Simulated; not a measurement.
A free-standing honeycomb monolayer of SnTe at its r2SCAN geometry, run in a PAW code at 4 levels of theory. The calculation is non-magnetic, and the structure need not be a phase that has been made.

The PBE+SOC input:
```yaml
crystal:
  lattice:
    - [4.1550730442, 0.0, 0.0]
    - [-2.0775365221, 3.5983988108, 0.0]
    - [0.0, 0.0, 27.159348694]
  atoms:
    - { symbol: Sn, position: [0.3333333333, 0.6666666667, 0.2712399787] }
    - { symbol: Te, position: [0.6666666667, 0.3333333333, 0.3326036622] }
  periodic: [true, true, false]
kpoints:
  mp_grid: { grid: [12, 12, 1] }
  band_path:
    path:
      - [0.0, 0.0, 0.0]
      - [0.5, 0.0, 0.0]
      - [0.3333333333, 0.3333333333, 0.0]
      - [0.0, 0.328125, 0.0]
    npoints: 1
hamiltonian:
  xc: pbe
scf:
  occupations: { method: fixed }
  n_extra_bands: 8
magnetization:
  noncollinear: true
  spin_orbit: true
output:
  forces: true
  stress: true
  eigenvalues: true
  write_density: true
  write_potential: true
  elf: true
  volumetric_format: npy
```

Main results, then, where recorded, the levels near the gap in eV from the Fermi energy (columns number the bands from 0), one row a point of the path (Γ, M, K, Γ–M (0.66)):
```
Crystal: 2 atoms, lattice volume = 406.076 Å³
Symmetry: 6 space group operations + 6 with time reversal
Magnetic group: BNS 156.50 (UNI 1280)
```
```
Basis set: ecut = 420 eV, 7837 PW (Γ)
Bands: 38, of which v1, the nominal top of the filled ones, is band 30 counted from 1 (29 counted from 0)
k-points: 19 of 144 (time reversal used)
Free energy (F): -13009.360120 eV
Fermi energy:    -5.019656 eV
--- Forces (eV/Å), atoms counted from 1 ---
  atom   1  Sn      0.00000      0.00000    -0.23363
  atom   2  Te      0.00000      0.00000      0.23371
--- 2D stress c σ (N/m, compression-positive) ---
        0.422688       0.000000       0.000000
        0.000000       0.422688       0.000000
        0.000000       0.000000       0.000000
  P = ½ c Tr σ = 0.4227 N/m
```
```tsv
band_24	band_25	band_26	band_27	band_28	band_29	band_30	band_31	band_32	band_33	band_34	band_35
-0.932	-0.932	-0.224	-0.224	0.000	0.000	1.854	1.854	3.279	3.279	3.709	3.709
-2.768	-2.768	-1.640	-1.640	-1.105	-1.105	1.850	1.850	2.855	2.855	3.918	3.918
-3.408	-3.175	-2.106	-1.952	-1.296	-1.064	1.804	1.807	3.461	3.628	3.977	4.151
-2.938	-2.710	-1.401	-1.287	-0.622	-0.533	1.624	1.650	3.374	3.406	3.977	3.982
```

PBE+SOC gives an indirect gap of 1.62 eV, from Γ to Γ–M (0.66 of the way from Γ); the least direct gap is 1.85 eV at Γ.

HSE06. Against the first input these blocks differ (the band path and keys that only write files left aside):
```yaml
kpoints:
  mp_grid: { grid: [6, 6, 1] }
hamiltonian:
  xc: hse06
scf:
  occupations: { method: fixed }
  n_extra_bands: 4
```
(magnetization left out)

```
Basis set: ecut = 420 eV, 7837 PW (Γ)
Bands: 19, of which v1, the nominal top of the filled ones, is band 15 counted from 1 (14 counted from 0)
k-points: 7 of 36 (time reversal used)
Exchange kernel: α = 0.2500, screened, ω = 0.2079 Å⁻¹, Wigner–Seitz truncation, v(0) = 1046.8400 eV·Å³, q-mesh 6×6×1
hybrid outer 1: dexx = +6.091e-3 eV, tail = 7.68e-5 eV
hybrid outer 2: dexx = +4.995e-7 eV, tail = 1.24e-8 eV, Δε = 2.97e-3 eV, ΔF = 1.32e-2 eV/Å
hybrid outer 3: dexx = +2.510e-10 eV, tail = 1.50e-10 eV, Δε = 1.96e-5 eV, ΔF = 8.00e-5 eV/Å
Free energy (F): -13013.032614 eV
Fermi energy:    -5.770687 eV
--- Forces (eV/Å), atoms counted from 1 ---
  atom   1  Sn      0.00000      0.00000      0.07293
  atom   2  Te      0.00000      0.00000    -0.07291
--- 2D stress c σ (N/m, compression-positive) ---
       -0.146989       0.000000       0.000000
        0.000000      -0.146989       0.000000
        0.000000       0.000000       0.000000
  P = ½ c Tr σ = -0.1470 N/m
```
```tsv
band_12	band_13	band_14	band_15	band_16	band_17
-0.212	0.000	0.000	2.884	4.544	4.544
-2.649	-1.344	-0.954	2.751	3.798	5.004
-3.236	-1.890	-0.927	2.692	4.566	5.154
-2.729	-1.061	-0.342	2.531	4.413	5.063
```

The HSE06 gap is indirect, 2.53 eV (Γ to Γ–M (0.67 of the way from Γ)), below the direct gap of 2.87 eV at Γ–M (0.66 of the way from Γ). The mean stress, -0.1 N/m, is small, and the program warns that its thresholds are loose for a hybrid's stress.

Task: In the first input these blocks are replaced (the band path and keys that only write files left aside):
```yaml
kpoints:
  mp_grid: { grid: [6, 6, 1] }
hamiltonian:
  xc: hse06
output:
  eigenvalues: true
```
What comes out?

Result:
```
Basis set: ecut = 420 eV, 7837 PW (Γ)
Bands: 38, of which v1, the nominal top of the filled ones, is band 30 counted from 1 (29 counted from 0)
k-points: 7 of 36 (time reversal used)
Exchange kernel: α = 0.2500, screened, ω = 0.2079 Å⁻¹, Wigner–Seitz truncation, v(0) = 1046.8400 eV·Å³, q-mesh 6×6×1
hybrid outer 1: dexx = +6.189e-3 eV, tail = 7.96e-5 eV
hybrid outer 2: dexx = +5.659e-7 eV, tail = 7.58e-8 eV, Δε = 3.67e-3 eV
Free energy (F): -13008.911593 eV
Fermi energy:    -5.440780 eV
```
```tsv
band_24	band_25	band_26	band_27	band_28	band_29	band_30	band_31	band_32	band_33	band_34	band_35
-1.015	-1.015	-0.217	-0.217	0.000	0.000	2.520	2.520	3.989	3.989	4.448	4.448
-3.017	-3.017	-1.794	-1.794	-1.169	-1.169	2.417	2.417	3.474	3.474	4.677	4.677
-3.738	-3.471	-2.314	-2.146	-1.383	-1.127	2.360	2.362	4.161	4.326	4.735	4.916
-3.227	-2.966	-1.536	-1.410	-0.650	-0.549	2.188	2.211	4.060	4.085	4.747	4.750
```
The HSE06+SOC gap is indirect, 2.19 eV (Γ to Γ–M (0.66 of the way from Γ)), below the direct gap of 2.52 eV at Γ.

Task: Another run on the same cell gave
```
Basis set: ecut = 420 eV, 7837 PW (Γ)
Bands: 19, of which v1, the nominal top of the filled ones, is band 15 counted from 1 (14 counted from 0)
k-points: 7 of 36 (time reversal used)
hybrid outer 1: dexx = +9.852e-3 eV, tail = 9.22e-5 eV
hybrid outer 2: dexx = +1.502e-6 eV, tail = 2.40e-8 eV, Δε = 1.79e-3 eV, ΔF = 8.22e-3 eV/Å
hybrid outer 3: dexx = +5.131e-10 eV, tail = 4.71e-10 eV, Δε = 3.36e-5 eV, ΔF = 1.61e-4 eV/Å
Free energy (F): -13011.427847 eV
Fermi energy:    -6.098088 eV
--- Forces (eV/Å), atoms counted from 1 ---
  atom   1  Sn      0.00000      0.00000      0.08527
  atom   2  Te      0.00000      0.00000    -0.08525
--- 2D stress c σ (N/m, compression-positive) ---
       -0.178035       0.000000       0.000000
        0.000000      -0.178035       0.000000
        0.000000       0.000000       0.000000
  P = ½ c Tr σ = -0.1780 N/m
```
```tsv
band_12	band_13	band_14	band_15	band_16	band_17
-0.254	0.000	0.000	3.522	5.226	5.226
-2.712	-1.371	-0.997	3.407	4.472	5.700
-3.315	-1.938	-0.963	3.347	5.254	5.848
-2.799	-1.084	-0.368	3.175	5.090	5.759
```
Which level of theory and mesh gave it?

Result: It is PBE0, judged by the exchange loop and the size of the gap (a near hybrid could fit too), on 6×6×1; the blocks that differ from the first input, but for the band path:
```yaml
kpoints:
  mp_grid: { grid: [6, 6, 1] }
hamiltonian:
  xc: pbe0
scf:
  occupations: { method: fixed }
  n_extra_bands: 4
```
(magnetization left out)
PBE0 gives an indirect gap of 3.17 eV, from Γ to Γ–M (0.67 of the way from Γ); the least direct gap is 3.52 eV at Γ. The mean stress, -0.2 N/m, is small, and the program warns that its thresholds are loose for a hybrid's stress.

The hybrids run on coarser meshes, which limits their stresses and small splittings of levels.

Totals of different functionals, or with and without spin-orbit coupling, can't be compared.

Only the levels marked +SOC include spin-orbit coupling.

The meshes of the hybrids are coarse, so their gaps aren't converged to the digits shown.

For some runs the program warns that the potential is rough where the density is thin, which bears on empty states near the vacuum.

Time and hardware: 7 timed runs behind this (inputs of 2 atoms) took 10 to 52 s of wall time each (median 20 s), on 2 threads of AMD EPYC 7R13 (Zen 3), plus one NVIDIA H100 GPU for 6 of the runs. For example: PBE band structure, 10 s on 2 threads; r2SCAN relaxation, 10 s on one NVIDIA H100 GPU, with 2 threads; PBE relaxation, 10 s on one NVIDIA H100 GPU, with 2 threads; HSE06 single point, 50 s on one NVIDIA H100 GPU, with 2 threads; PBE0 single point, 50 s on one NVIDIA H100 GPU, with 2 threads. Each time covers all that its run computed. The hosts were shared, so the times are rough. The program was a development build.
